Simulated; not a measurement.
Relaxed sheet of InP (a trial structure of the honeycomb type):

```
In P
1.0
     4.20248    0.00000    0.00000
    -2.10124    3.63946    0.00000
     0.00000    0.00000   28.00000
In P
1 1
Direct
  0.33333 0.66667 0.50900
  0.66667 0.33333 0.49100
```

The calculation used DFT PBE+D3(BJ), scalar-relativistic, plane waves, PAW. Plane waves to 420 eV, a k mesh through Γ of 9×9×1 on the computed 2-atom cell and Gaussian smearing (0.02 eV); no spin polarisation. The sheet is isolated along c (Coulomb cut-off).

Atoms relax at each strain; stress is positive in compression. Unstrained: gap 1.14 eV, thickness 0.504 Å.

Under biaxial strain:

```
strain (%)  ΔE (meV/cell)  σxx (N/m)  σyy (N/m) gap thickness (Å)
        -4              ?          ?          ?                          ?              ?
        -2           25.8       1.39       1.39                    1.55 eV          0.586
        +2           24.5      -1.24      -1.24                    0.69 eV          0.442
        +4           94.5      -2.29      -2.29                    0.28 eV          0.398
        +7          263.6      -3.27      -3.27  none (metal or semimetal)          0.313
```

Q: Fill in the missing row.

A: ΔE (meV/cell): 104.3, σxx (N/m): 2.87, σyy (N/m): 2.87, gap: 1.67 eV, thickness (Å): 0.677.

An odd mesh misses points on the zone edge, so a gap read on it can be too wide. The smearing is narrow for a metal on this mesh. Gaps are read on the k points sampled, so a band crossing between them can be missed.

Wall times with 2 atoms in the input, where recorded: PBE+D3(BJ) relaxation (5 runs), 43 to 52 s each on one thread (processor not recorded); PBE+D3(BJ) cell relaxation, 1.7 min on one thread of Intel Xeon at 2.5 GHz (Skylake/Cascade Lake). This isn't a like-for-like benchmark. Some hosts were shared, so the times are rough. The program was a development build.
